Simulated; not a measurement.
**Co₃W: from a trial structure to a relaxed crystal**

Method: DFT PBE, scalar-relativistic, plane waves, PAW. Cutoff 420 eV, Γ-centred k mesh, Gaussian smearing, collinear spin, first started from parallel moments.

The start puts Co₃W on the A15 structure type (Pm-3n, No. 223), with W in place of Si, Co in place of Cr, at a guessed volume.

```yaml
crystal:
  lattice:
    - [4.52234, 0.00000, 0.00000]
    - [0.00000, 4.52234, 0.00000]
    - [0.00000, 0.00000, 4.52234]
  atoms:
    - { symbol: Co, position: [0.00000, 0.50000, 0.25000] }
    - { symbol: Co, position: [0.00000, 0.50000, 0.75000] }
    - { symbol: Co, position: [0.25000, 0.00000, 0.50000] }
    - { symbol: Co, position: [0.75000, 0.00000, 0.50000] }
    - { symbol: Co, position: [0.50000, 0.75000, 0.00000] }
    - { symbol: Co, position: [0.50000, 0.25000, 0.00000] }
    - { symbol: W, position: [0.00000, 0.00000, 0.00000] }
    - { symbol: W, position: [0.50000, 0.50000, 0.50000] }
```

Cell and atoms relax at zero pressure; the relaxation can't lower the symmetry of the start. After a coarse first stage the cell is made exact in the group found at 0.06 Å.

Formation energies are uncorrected and refer to the elements' standard structures at the same level.

Describe the relaxed structure.

It keeps Pm-3n (No. 223). The result has the A15 structure. Conventional cell: a = 4.591 Å. Around Co lie 2 Co at 2.30 Å, 4 W at 2.57 Å and 8 Co at 2.81 Å; around W lie 12 Co at 2.57 Å.

```xyz
8
Lattice="4.5913 0.0000 0.0000 0.0000 4.5913 0.0000 0.0000 0.0000 4.5913" Properties=species:S:1:pos:R:3 pbc="T T T"
Co    0.0000    2.2957    1.1478
Co    0.0000    2.2957    3.4435
Co    1.1478    0.0000    2.2957
Co    3.4435    0.0000    2.2957
Co    2.2957    3.4435    0.0000
Co    2.2957    1.1478    0.0000
W     0.0000    0.0000    0.0000
W     2.2957    2.2957    2.2957
```

What are its volume, energy, gap and moment?

The volume per atom is 12.10 Å³, the density is 12.37 g/cm³ and the energy over the elements is 0.08 eV/atom. The gap on the 8×8×8 mesh is 0 eV (a metal), the net moment per atom is 0.68 μB and the largest site moment is 1.00 μB.

The final run used a 8×8×8 mesh on its 8-atom cell and 0.10 eV smearing. The k mesh leaves about 4 meV/atom of noise in metals. Spin–orbit coupling is left out. A structure relaxed within its symmetry needn't be a true minimum.

Cost: 3 runs of about 1.8 core-minutes in all, on Intel Xeon 6975P-C (Granite Rapids) (shared hosts).